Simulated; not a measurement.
## Na2MoO4 with one atom moved — ⁹⁷Mo NMR of the central transition

Cell: an entry of the Crystallography Open Database (COD), relaxed with PBE at fixed cell and then changed (atom 5 (Mo) moved by 0.05 Å).

```
CELL_PARAMETERS angstrom
0.00000 4.55444 4.55444
4.55444 0.00000 4.55444
4.55444 4.55444 0.00000
ATOMIC_POSITIONS crystal
Na 0.62500 0.62500 0.62500
Na 0.12500 0.62500 0.62500
Na 0.62500 0.62500 0.12500
Na 0.62500 0.12500 0.62500
Mo 0.00549 0.99451 0.00549
Mo 0.25000 0.25000 0.25000
O 0.88707 0.88707 0.88707
O 0.91120 0.36293 0.36293
O 0.88707 0.88707 0.33880
O 0.36293 0.91120 0.36293
O 0.33880 0.88707 0.88707
O 0.36293 0.36293 0.36293
O 0.88707 0.33880 0.88707
O 0.36293 0.36293 0.91120
```

Atom numbers follow the list; atoms alike are taken as one site, whose name carries the number of the first.

All values are calculated (DFT, PBE, plane waves and PAW, scalar-relativistic, 420 eV cutoff, Γ-centred 4×4×4 k-points, Fermi–Dirac smearing 0.02 eV), not measured.

⁹⁷Mo has I = 5/2 and Q = 255.0 mb (Pyykkö 2018); at 18.8 T its Larmor frequency is ν₀ = 53.5 MHz (from the bare nuclear moment; shielding lowers the observed one by a per cent or two). Only the quadrupole interaction is simulated: positions count from each site's isotropic chemical shift, and shift anisotropy, dipolar and J coupling are left out, though they dominate static lines narrower than about 10 kHz.

**Question.** Give C_Q, η, the quadrupolar product P_Q = |C_Q|(1 + η²/3)^½, the second-order isotropic shift and the breadth of the pattern (static powder) for each Mo site.

**Answer.** 

| site | first shell | C_Q (MHz) | η | P_Q (MHz) | δ_QIS (ppm) | breadth (kHz) |
| --- | --- | --- | --- | --- | --- | --- |
| Mo5 | 4 O at 1.75–1.81 Å | -27.3 | 0.90 | 30.7 | -1977 | 792 |
| Mo6 | 4 O at 1.78 Å | -0.294 | 0.85 | 0.328 | -0.225 | 0.0899 |

δ_QIS = −(ν_Q²/30ν₀²)[I(I+1) − 3/4](1 + η²/3) × 10⁶ ppm with ν_Q = 3|C_Q|/[2I(2I−1)]; it falls as 1/B₀² in ppm, and the breadth as 1/B₀ in kHz.

Without spin–orbit coupling (the program notes it for Mo) the gradients can shift by some per cent, and by up to a factor of two, as the program warns. The atoms aren't relaxed after the move (largest force 2.8 eV/Å).

The run behind this (14 atoms in its input) took 26 s (wall time) on one thread of Arm Neoverse V2. Command: `dft run input.yaml --threads 1 --pin off --max-ram 2560MiB --backend cpu --events-out ev --progress --plain --runs-dir out`. The host was shared, so the time is rough. The program was a development build.
